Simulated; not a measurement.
# RbAl2: competing structures

These are results of DFT PBE, scalar-relativistic, plane waves, PAW, not measurements. All cells share a 420 eV cutoff and Γ-centred k meshes spaced at most about 0.3 Å⁻¹ (about 0.25 or finer for metals, 2π included). No spin polarisation.

Energies over the elements count from the elements' standard structures at the same level, with no fitted energy shifts.

All energies are static (0 K, no zero-point motion). The comparison covers the computed candidates alone. For metals, differences of a few meV/atom aren't resolved. No dispersion correction is applied, so the spacing and binding between layers, chains or molecules are poorly described (P-6m2 at 43.6 Å³/atom), and this can change margins and order among such cells.

Invented guesses were relaxed alike, and ends that match in structure were merged. ΔE counts from the first row. Coordination counts all near atoms (those within 1.25 times the shortest distance at each site; a plus sign parts nearer from farther groups; a slash parts the counts of unlike sites). The ends were matched against large subsets of the Crystallography Open Database and the Materials Project, so a missing match doesn't prove that a structure is unreported.

```csv
#,reached from,type and space group,atoms,Å³/atom,coordination,ΔE (meV/atom),gap on mesh (eV),in databases
1,CeCd2 type (P6/mmm),"AlB2, P6/mmm (No. 191)",3,35.4,"Rb 12+6, Al 3",0,0.00,no match
2,PrPt2 type (Fd-3m),"cubic Laves (C15), Fd-3m (No. 227)",6,26.9,"Rb 16, Al 6+6",44,0.00,no match
3,MgHg2 type (I4/mmm),"MoSi2 (C11b), I4/mmm (No. 139)",3,30.9,"Rb 14, Al 4",63,0.00,no match
4,2H molybdenite type (P6_3/mmc),P6_3/mmc (No. 194),6,26.4,"Rb 12, Al 3+6",224,0.00,no match
5,FePd2 type (P-3m1),P-3m1 (No. 164),3,27.6,"Rb 12, Al 3+6",242,0.00,no match
6,ordered superstructure of omega,P-6m2 (No. 187),3,28.9,"Rb 2+9, Al 2+9/2+12",384,0.00,no match
7,random cell,P4/mmm (No. 123),3,45.2,"Rb 8+2, Al 2",384,0.00,no match
8,random cell,P6/mmm (No. 191),3,29.8,"Rb 2+6, Al 2+6",406,0.00,no match
9,Cr2B type (I4/mcm),I4/mcm (No. 140),6,34.8,"Rb 2+8, Al 1",555,0.00,no match
10,WS2 type (P-6m2),P-6m2 (No. 187),3,43.6,"Rb 6+6, Al 6+3",700,0.00,no match
11,Hg2Rh type (P4/mmm),P4/mmm (No. 123),3,45.9,"Rb 2, Al 2",839,0.00,no match
```

The lowest: Space group P6/mmm (No. 191), hexagonal, a = 4.538 Å, c = 5.955 Å. Rb is surrounded by 12 Al at 3.97 Å and 6 Rb at 4.54 Å; Al has 3 Al at 2.62 Å and 6 Rb at 3.97 Å. Its energy over the elements is +0.26 eV/atom. It can't be a ground state, since the elements alone are lower. An observed structure of this formula, if there is one, may be missing.

```cif
data_structure
_symmetry_space_group_name_H-M 'P6/mmm'
_symmetry_Int_Tables_number 191
_cell_length_a 4.5384
_cell_length_b 4.5384
_cell_length_c 5.9553
_cell_angle_alpha 90.000
_cell_angle_beta 90.000
_cell_angle_gamma 120.000
_cell_volume 106.23
loop_
_atom_site_label
_atom_site_type_symbol
_atom_site_symmetry_multiplicity
_atom_site_Wyckoff_symbol
_atom_site_fract_x
_atom_site_fract_y
_atom_site_fract_z
_atom_site_occupancy
Rb1 Rb 1 a 0.00000 0.00000 0.00000 1
Al1 Al 2 d 0.33333 0.66667 0.50000 1
```

The second: Space group Fd-3m (No. 227), cubic, a = 8.642 Å. Around Rb lie 12 Al at 3.58 Å and 4 Rb at 3.74 Å; Al is surrounded by 6 Al at 3.06 Å and 6 Rb at 3.58 Å. Counting all near atoms, the first has Rb 12+6, Al 3 and the second has Rb 16, Al 6+6. Cells relaxed within their symmetry can be saddle points.

```yaml
crystal:
  lattice:
    - [0.00000, 4.32115, 4.32115]
    - [4.32115, 0.00000, 4.32115]
    - [4.32115, 4.32115, 0.00000]
  atoms:
    - { symbol: Rb, position: [0.50000, 0.50000, 0.50000] }
    - { symbol: Rb, position: [0.75000, 0.75000, 0.75000] }
    - { symbol: Al, position: [0.12500, 0.12500, 0.12500] }
    - { symbol: Al, position: [0.62500, 0.12500, 0.12500] }
    - { symbol: Al, position: [0.12500, 0.12500, 0.62500] }
    - { symbol: Al, position: [0.12500, 0.62500, 0.12500] }
```

Some structure types and database cells were kept out of the candidates from the start, so a known form may be missing.
